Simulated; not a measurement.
# SnI2: the band gap up the ladder of functionals

The task here is to estimate one member of a computed series from the others.

Program: an electronic-structure code. PAW datasets, plane waves. Values at 0 K without nuclear motion; spin polarisation is off, and the phase may be a hypothetical one.

## Starting point

The cell was relaxed beforehand with r2SCAN.

In-plane lattice: a = 4.375 Å, b = 4.375 Å, γ = 120.0°; thickness between the outer nuclei 4.03 Å. Around Sn lie 6 I at 3.23 Å; around I lie 3 Sn at 3.23 Å.

The structure in full:

```
CELL_PARAMETERS angstrom
4.37502 0.00000 0.00000
-2.18751 3.78888 0.00000
0.00000 0.00000 31.00983
ATOMIC_POSITIONS crystal
Sn 0.33333 0.66667 0.29023
I 0.66667 0.33333 0.35524
I 0.66667 0.33333 0.22523
```
Two periodic directions, a and b.

Set-up of the first run:

File input.yaml:

```yaml
crystal:
  lattice:
    - [4.3750185509, 0.0, 0.0]
    - [-2.1875092755, 3.7888772071, 0.0]
    - [0.0, 0.0, 31.0098311968]
  atoms:
    - { symbol: Sn, position: [0.3333333333, 0.6666666667, 0.2902305383] }
    - { symbol: I, position: [0.6666666667, 0.3333333333, 0.3552360332] }
    - { symbol: I, position: [0.6666666667, 0.3333333333, 0.2252250434] }
  periodic: [true, true, false]
kpoints:
  mp_grid: { grid: [6, 6, 1] }
  band_path:
    path:
      - [0, 0, 0]
      - [0.5, 0, 0]
      - [0.333333333333, 0.333333333333, 0]
      - [0, 0, 0]
    npoints: 10
hamiltonian:
  xc: pbe
scf:
  occupations: { method: fermi_dirac, width: 0.02 }
  n_extra_bands: 4
output:
  forces: true
  stress: true
  eigenvalues: true
```

Steps of the session up to this table: PBE band path; r2SCAN; HSE06 at the same geometry; PBE+SOC; PBE0; Single point with LDA; Single point with HSE06+SOC; Hartree-Fock at the same geometry; r2SCANh.

One table of the session follows, with a row left open; its other results are not shown here.

```
       level  gap (eV)
         PBE      2.08
      r2SCAN      2.24
       HSE06      2.64
     PBE+SOC      1.89
        PBE0      3.31
         LDA      2.02
   HSE06+SOC         ?
Hartree-Fock      7.35
     r2SCANh      2.70
```

**Question.** Estimate the row for HSE06+SOC.

As computed: gap (eV): 2.45. In the column «gap (eV)» it lies between r2SCAN (2.24) and HSE06 (2.64).

What this shows: The gap runs from 1.89 eV (PBE+SOC) to 7.35 eV (Hartree-Fock). PBE reaches 78 % of the HSE06 value, and r2SCAN 85 %. PBE0 lies 0.66 eV above HSE06, which differs from it by screening the long-range exchange.

To keep in mind: Warnings in the runs' records: stress scf threshold loose, stress exchange threshold loose.
